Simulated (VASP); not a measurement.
# B9N10 in VASP: notebook

One slab, B9N10, is run at these levels: PBEsol; tasks: single point.

Everything below comes from runs of VASP 6.6.1. Logs are shortened: lines on timing, memory, paths and dates and some standing lists are left out, and cuts for length are marked.

## 1. Starting point

The cell holds a slab with vacuum, 19 atoms: a = 7.530 Å, b = 7.530 Å, c = 12.000 Å, α = 90.00°, β = 90.00°, γ = 120.00°.

The cell was built by a generator and needn't be a form met in nature.

## 2. Single point, PBEsol, collinear spin, typed start

File INCAR:

```
ALGO = Normal ; EDIFF = 1E-7
ENCUT = 520 ; GGA = PS
ISIF = 2 ; ISMEAR = 0
ISPIN = 2 ; LASPH = True
LCHARG = True ; LELF = True
LORBIT = 11 ; LREAL = Auto
LVHAR = True ; LWAVE = False
MAGMOM = 0 0 0 0 0 0 0 0 0 0 0 0 0 0 0 0 0 0 1 ; NBANDS = 58
NELM = 150 ; PREC = Accurate
SIGMA = 0.02
```

File KPOINTS:

```
k-points
0
Gamma
  2 2 1
```

File POSCAR:

```
B9N10
1.0
    7.5300000000      0.0000000000      0.0000000000
   -3.7650000000      6.5211710000      0.0000000000
    0.0000000000      0.0000000000     12.0000000000
B N
9 10
Direct
   -0.0002092410      0.0009351552      0.0812610203
    0.0045477938      0.3310871078      0.0829274181
    0.0045483538      0.6755418541      0.0829251835
    0.3337259200      0.0016183118      0.0783121580
    0.3337247191      0.3341864416      0.0783125698
    0.3333808164      0.6677301766      0.0746720441
    0.6637915419      0.0003143020      0.0814840673
    0.6573342824      0.3297091539      0.1109766201
    0.6637909434      0.6655573870      0.0814851100
    0.2207952099      0.1114366401      0.0799475130
    0.2221247482      0.4450681300      0.0739160558
    0.2221253789      0.7791367229      0.0739166019
    0.5521461967      0.1079776779      0.0842663722
    0.5521444220      0.4462490588      0.0842684612
    0.5544808528      0.7782808339      0.0759730191
    0.8881560688      0.1118058101      0.0830499790
    0.8954838237      0.4487836375      0.0959348588
    0.8881557699      0.7784293170      0.0830498713
    0.7979716993      0.4000328818      0.2108204766
```

Potentials or basis: VASP PAW PBE potentials, release 64 (B, N).

Run with:

```console
$ cat potpaw_PBE.64/B/POTCAR potpaw_PBE.64/N/POTCAR > POTCAR
$ mpirun -np 1 vasp_std > vasp.out
```

OUTCAR:

```text
EDIFF = 1E-7
   ENCUT = 520
   GGA = PS
   ISIF = 2
   ISMEAR = 0
   ISPIN = 2
   LASPH = True
   LORBIT = 11
   LREAL = Auto
   NELM = 150
   PREC = Accurate

 ion  position               nearest neighbor table
   1  1.000  0.001  0.081-  10 1.44  16 1.45  18 1.45
   2  0.005  0.331  0.083-  11 1.42  16 1.43  17 1.49
   3  0.005  0.676  0.083-  12 1.42  18 1.43  17 1.49
   4  0.334  0.002  0.078-  13 1.43  12 1.45  10 1.45
   5  0.334  0.334  0.078-  14 1.43  11 1.45  10 1.45
   6  0.333  0.668  0.075-  15 1.44  12 1.45  11 1.45
   7  0.664  0.000  0.081-  13 1.43  15 1.45  16 1.46
   8  0.657  0.330  0.111-  14 1.48  13 1.48  19 1.51  17 1.56
   9  0.664  0.666  0.081-  14 1.43  15 1.45  18 1.46
  10  0.221  0.111  0.080-   1 1.44   4 1.45   5 1.45
  11  0.222  0.445  0.074-   2 1.42   5 1.45   6 1.45
  12  0.222  0.779  0.074-   3 1.42   4 1.45   6 1.45
  13  0.552  0.108  0.084-   4 1.43   7 1.43   8 1.48
  14  0.552  0.446  0.084-   5 1.43   9 1.43   8 1.48
  15  0.554  0.778  0.076-   6 1.44   7 1.45   9 1.45
  16  0.888  0.112  0.083-   2 1.43   1 1.45   7 1.46
  17  0.895  0.449  0.096-   3 1.49   2 1.49  19 1.52   8 1.56
  18  0.888  0.778  0.083-   3 1.43   1 1.45   9 1.46
  19  0.798  0.400  0.211-   8 1.51  17 1.52

  LATTYP: Found a hexagonal cell.
 ALAT       =     7.5300000000
 C/A-ratio  =     1.5936254980

  Lattice vectors:

 A1 = (   7.5300000000,   0.0000000000,   0.0000000000)
 A2 = (  -3.7650000000,   6.5211710000,   0.0000000000)
 A3 = (   0.0000000000,   0.0000000000,  12.0000000000)

Analysis of symmetry for initial positions (statically):
=====================================================================
 Subroutine PRICEL returns:
 Original cell was already a primitive cell.

 Routine SETGRP: Setting up the symmetry group for a
 hexagonal supercell.

 Subroutine GETGRP returns: Found  1 space group operations
 (whereof  1 operations were pure point group operations)
 out of a pool of 24 trial point group operations.

The static configuration has the point symmetry C_1 .

Analysis of symmetry for dynamics (positions and initial velocities):
=====================================================================
 Subroutine PRICEL returns:
 Original cell was already a primitive cell.

 Routine SETGRP: Setting up the symmetry group for a
 hexagonal supercell.

 Subroutine GETGRP returns: Found  1 space group operations
 (whereof  1 operations were pure point group operations)
 out of a pool of 24 trial point group operations.

The dynamic configuration has the point symmetry C_1 .

Analysis of structural, dynamic, and magnetic symmetry:
=====================================================================
 Subroutine PRICEL returns:
 Original cell was already a primitive cell.

 Routine SETGRP: Setting up the symmetry group for a
 hexagonal supercell.

 Subroutine GETGRP returns: Found  1 space group operations
 (whereof  1 operations were pure point group operations)
 out of a pool of 24 trial point group operations.

The overall configuration has the point symmetry C_1 .

 Subroutine INISYM returns: Found  1 space group operations
 (whereof  1 operations are pure point group operations),
 and found     1 'primitive' translations

----------------------------------------------------------------------------------------

                                     Primitive cell

  volume of cell :     589.2530

  direct lattice vectors                    reciprocal lattice vectors
     7.530000000  0.000000000  0.000000000     0.132802125  0.076673346  0.000000000
    -3.765000000  6.521171000  0.000000000     0.000000000  0.153346692  0.000000000
     0.000000000  0.000000000 12.000000000     0.000000000  0.000000000  0.083333333

  length of vectors
     7.530000000  7.529999748 12.000000000     0.153346687  0.153346692  0.083333333

  position of ions in fractional coordinates (direct lattice)
     0.999790759  0.000935155  0.081261020
     0.004547794  0.331087108  0.082927418
     0.004548354  0.675541854  0.082925184
     0.333725920  0.001618312  0.078312158
     0.333724719  0.334186442  0.078312570
     0.333380816  0.667730177  0.074672044
[... 11 lines left out ...]
     0.888155770  0.778429317  0.083049871
     0.797971699  0.400032882  0.210820477

  ion indices of the primitive-cell ions
   primitive index   ion index
                 1           1
                 2           2
                 3           3
                 4           4
                 5           5
                 6           6
[... 11 lines left out ...]
                18          18
                19          19

----------------------------------------------------------------------------------------

 KPOINTS: k-points

Automatic generation of k-mesh.
 Grid dimensions read from file:
 generate k-points for:    2    2    1

 Generating k-lattice:

  Cartesian coordinates                     Fractional coordinates (reciprocal lattice)
     0.066401062  0.038336673  0.000000000     0.500000000 -0.000000000  0.000000000
     0.000000000  0.076673346  0.000000000     0.000000000  0.500000000  0.000000000
     0.000000000  0.000000000  0.083333333     0.000000000  0.000000000  1.000000000

  Length of vectors
     0.076673343  0.076673346  0.083333333

  Shift w.r.t. Gamma in fractional coordinates (k-lattice)
     0.000000000  0.000000000  0.000000000

 Subroutine IBZKPT returns following result:
 ===========================================

 Found      4 irreducible k-points:

 Following reciprocal coordinates:
            Coordinates               Weight
  0.000000  0.000000  0.000000      1.000000
  0.500000  0.000000  0.000000      1.000000
  0.000000  0.500000  0.000000      1.000000
  0.500000  0.500000  0.000000      1.000000
   k-points           NKPTS =      4   k-points in BZ     NKDIM =      4   number of bands    NBANDS=     58
   number of dos      NEDOS =    301   number of ions     NIONS =     19
   total plane-waves  NPLWV = 282240
   dimension x,y,z NGX =    56 NGY =   56 NGZ =   90
   dimension x,y,z NGXF=   112 NGYF=  112 NGZF=  180
   ions per type =               9  10
   NGX,Y,Z   is equivalent  to a cutoff of  12.36, 12.36, 12.47 a.u.
   NGXF,Y,Z  is equivalent  to a cutoff of  24.73, 24.73, 24.94 a.u.
 SYSTEM =  unknown system
   PREC   = accura    normal or accurate (medium, high low for compatibility)
   ISTART =      0    job   : 0-new  1-cont  2-samecut
   ICHARG =      2    charge: 1-file 2-atom 10-const
   ISPIN  =      2    spin polarized calculation?
   LNONCOLLINEAR =      F non collinear calculations
   LSORBIT =      F    spin-orbit coupling
   LASPH  =      T    aspherical Exc in radial PAW
   ENCUT  =  520.0 eV  38.22 Ry    6.18 a.u.  14.00 14.00 22.31*2*pi/ulx,y,z
   NELM   =    150;   NELMIN=  2; NELMDL= -5     # of ELM steps
   EDIFF  = 0.1E-06   stopping-criterion for ELM
   LREAL  =      T    real-space projection
   EDIFFG = 0.1E-05   stopping-criterion for IOM
   NSW    =      0    number of steps for IOM
   IBRION =     -1    ionic relax: 0-MD 1-quasi-New 2-CG
   NFREE  =      0    steps in history (QN), initial steepest desc. (CG)
   ISIF   =      2    stress and relaxation
   ISYM   =      2    0-nonsym 1-usesym 2-fastsym
   POTIM  = 0.5000    time-step for ionic-motion
   TEBEG  =    0.0;   TEEND  =   0.0 temperature during run
   PSTRESS=    0.0 pullay stress
   NELECT =      77.0000    total number of electrons
   NUPDOWN=      -1.0000    fix difference up-down
   EMIN   =  10.00;   EMAX   =-10.00  energy-range for DOS
   EFERMI =   0.00;   METHOD = LEGACY
   ISMEAR =     0;   SIGMA  =   0.02  broadening in eV -4-tet -1-fermi 0-gaus
   EFERMI_NEDOS =   21; number of points for ismear=-14 and -15
   IALGO  =     38    algorithm
   IMIX   =      4    mixing-type and parameters
     AMIX     =   0.40;   BMIX     =  1.00
     AMIX_MAG =   1.60;   BMIX_MAG =  1.00
  volume/ion in A,a.u.               =      31.01       209.29
  Fermi-wavevector in a.u.,A,eV,Ry     =   0.830752  1.569893  9.390034  0.690148
  Thomas-Fermi vector in A             =   1.943522
   LORBIT       =     11    0 simple, 1 ext, 2 COOP (PROOUT), +10 PAW based schemes
   GGA     = PS    functional components
   LHFCALC =     F    Hartree Fock is set to
   AEXX    =    0.0000 exact exchange contribution
   IVDW    =     0    specifies the selected vdW correction
   LEPSILON=     F    determine dielectric tensor
   LRPA    =     F    only Hartree local field effects (RPA)
 spin polarized calculation
 Gauss-broadening in eV      SIGMA  =   0.02
  energy-cutoff  :      520.00
  volume of cell :      589.25
 maximum number of plane-waves:     15874
   NGX = 29   NGY = 29   NGZ = 45

 number of electron      77.0000001 magnetization       1.0000000

 Free energy of the ion-electron system (eV)
  ---------------------------------------------------
  ext. energy  EPLUGINS =         0.00000000
  ---------------------------------------------------
  free energy    TOTEN  =      -168.49438866 eV

  energy without entropy =     -168.49438866  energy(sigma->0) =     -168.49438866

 E-fermi :  -3.0150     XC(G=0):  -3.6736

 val. band max:       -3.1647850120   @ k =   0.5000   0.0000   0.0000
 cond. band min:      -2.1205474231   @ k =   0.0000   0.5000   0.0000
 fundamental gap:      1.0442375888
 Fermi energy:        -3.0150173104

 spin component 1

 k-point     1 :       0.0000    0.0000    0.0000
  band No.  band energies     occupation
      1     -23.0957      1.00000
      2     -21.0360      1.00000
      3     -19.6573      1.00000
      4     -19.6216      1.00000
      5     -19.4725      1.00000
      6     -19.4261      1.00000
[... 42 lines left out ...]
     49       3.3901      0.00000
     50       3.8275      0.00000
[... 157 lines left out ...]
     49       3.6084      0.00000
     50       3.8117      0.00000
 Fermi energy:        -3.0150173104

 spin component 2

 k-point     1 :       0.0000    0.0000    0.0000
  band No.  band energies     occupation
      1     -22.7711      1.00000
      2     -20.9754      1.00000
      3     -19.6471      1.00000
      4     -19.6110      1.00000
      5     -19.4618      1.00000
      6     -19.4018      1.00000
[... 42 lines left out ...]
     49       3.4447      0.00000
     50       3.9556      0.00000
[... 157 lines left out ...]
     49       3.6408      0.00000
     50       3.8306      0.00000
 [bands above 50 left out]

------------------------ aborting loop because EDIFF is reached ----------------------------------------

  FORCE on cell =-STRESS in cart. coord.  units (eV):
  Direction    XX          YY          ZZ          XY          YZ          ZX
  --------------------------------------------------------------------------------------
  -------------------------------------------------------------------------------------
  Total        1.8021571      1.4982233      0.0031142      0.2582723     -0.0088167     -0.0137240
  in kB        4.9000602      4.0736650      0.0084674      0.7022418     -0.0239725     -0.0373155
  external PRESSURE =       2.9940642 kB  Pullay stress =       0.0000000 kB

 VOLUME and BASIS-vectors are now :
 -----------------------------------------------------------------------------
  energy-cutoff  :      520.00
  volume of cell :      589.25
      direct lattice vectors                 reciprocal lattice vectors
     7.530000000  0.000000000  0.000000000     0.132802125  0.076673346  0.000000000
    -3.765000000  6.521171000  0.000000000     0.000000000  0.153346692  0.000000000
     0.000000000  0.000000000 12.000000000     0.000000000  0.000000000  0.083333333

 POSITION                                       TOTAL-FORCE (eV/Angst)
 -----------------------------------------------------------------------------------
      7.52490      0.00610      0.97513        -0.001103     -0.001740      0.000346
     -1.21230      2.15908      0.99513         0.000097     -0.005064     -0.007948
     -2.50917      4.40532      0.99510        -0.004108      0.002725     -0.007682
      2.50686      0.01055      0.93975        -0.004363     -0.000762     -0.003510
      1.25474      2.17929      0.93975        -0.001957     -0.004036     -0.003576
     -0.00365      4.35438      0.89606        -0.001949      0.000279     -0.003231
[... 11 lines left out ...]
      3.75703      5.07627      0.99660        -0.004314     -0.002756      0.002255
      4.50260      2.60868      2.52985        -0.006095     -0.003440      0.158717
 -----------------------------------------------------------------------------------
    total drift:                                0.001049     -0.003682      0.000805

  FREE ENERGIE OF THE ION-ELECTRON SYSTEM (eV)
  ---------------------------------------------------
  free  energy   TOTEN  =      -168.4943886585 eV

  energy  without entropy=     -168.4943886585  energy(sigma->0) =     -168.49438866

 total charge

# of ion       s       p       d       tot
------------------------------------------
    1        0.740   1.422   0.000   2.162
    2        0.745   1.420   0.000   2.165
    3        0.745   1.420   0.000   2.165
    4        0.743   1.434   0.000   2.177
    5        0.743   1.434   0.000   2.177
    6        0.739   1.416   0.000   2.156
[... 11 lines left out ...]
   18        1.219   2.782   0.000   4.001
   19        1.324   2.254   0.000   3.577
--------------------------------------------------
tot         18.936  40.115   0.000  59.051

 magnetization (x)

# of ion       s       p       d       tot
------------------------------------------
    1       -0.000   0.000   0.000   0.000
    2        0.005   0.012   0.000   0.017
    3        0.005   0.012   0.000   0.017
    4        0.001   0.003   0.000   0.004
    5        0.001   0.003   0.000   0.004
    6       -0.000   0.001   0.000   0.001
[... 11 lines left out ...]
   18        0.000   0.006   0.000   0.006
   19        0.015   0.576   0.000   0.592
--------------------------------------------------
tot          0.027   0.665   0.000   0.692
```

Wall time 7.4 min (1 thread of Intel Xeon 6975P-C (Granite Rapids), shared host); peak memory 0.89 GiB.

Results:

- Free energy: -168.4944 eV
- Largest force: 0.159 eV/Å
- Band gap on the k mesh: 1.04 eV, indirect (least direct gap 1.12 eV)
- Net moment: 1.00 μB per cell
- Site moments: B +0.00, +0.02, -0.02; N +0.00, +0.02, +0.01, +0.59 μB
- Valence electrons inside the program's atomic spheres: B 2.16, 2.17, 2.18; N 4.00, 4.01, 3.93, 3.58

Forces in eV/Å, atoms in the order of the input:
```
B   -0.001 -0.002  0.000
B    0.000 -0.005 -0.008
B   -0.004  0.003 -0.008
B   -0.004 -0.001 -0.004
B   -0.002 -0.004 -0.004
B   -0.002  0.000 -0.003
B    0.009  0.000 -0.002
B   -0.047 -0.028 -0.056
B    0.006  0.008 -0.002
N    0.000  0.001  0.000
N   -0.001  0.003 -0.001
N    0.002 -0.002 -0.001
N   -0.003  0.011  0.003
N    0.008 -0.007  0.003
N    0.000  0.000  0.000
N   -0.005 -0.001  0.002
N    0.054  0.031 -0.080
N   -0.004 -0.003  0.002
N   -0.006 -0.003  0.159
```

Levels at points of the mesh, in eV from the valence-band top:
Spin up:
| k point | band 37 | band 38 | band 39 | band 40 | band 41 | band 42 |
| --- | --- | --- | --- | --- | --- | --- |
| (0.00, 0.00, 0.00) | -1.02 | -0.57 | -0.27 | 3.74 | 3.93 | 4.48 |
| (0.50, 0.00, 0.00) | -1.61 | -0.86 | -0.22 | 3.29 | 4.42 | 4.77 |
| (0.00, 0.50, 0.00) | -1.59 | -0.85 | -0.42 | 3.68 | 4.37 | 4.70 |
| (0.50, 0.50, 0.00) | -1.59 | -0.85 | -0.42 | 3.68 | 4.37 | 4.70 |
Spin down:
```csv
k point,band 35,band 36,band 37,band 38,band 39,band 40,band 41,band 42
"(0.00, 0.00, 0.00)",-2.01,-1.62,-0.60,-0.07,1.11,3.90,3.96,4.49
"(0.50, 0.00, 0.00)",-1.68,-1.64,-1.58,0.00,1.12,3.42,4.44,4.79
"(0.00, 0.50, 0.00)",-1.72,-1.70,-1.47,-0.19,1.04,3.83,4.46,4.76
"(0.50, 0.50, 0.00)",-1.72,-1.70,-1.47,-0.19,1.04,3.83,4.46,4.76
```

Caveat: the k mesh is coarse (spacing up to 0.48 Å⁻¹), so the values aren't converged; the PAW data sets were made with another functional, which shifts forces and pressure a little.

[end of part 1 of 2]
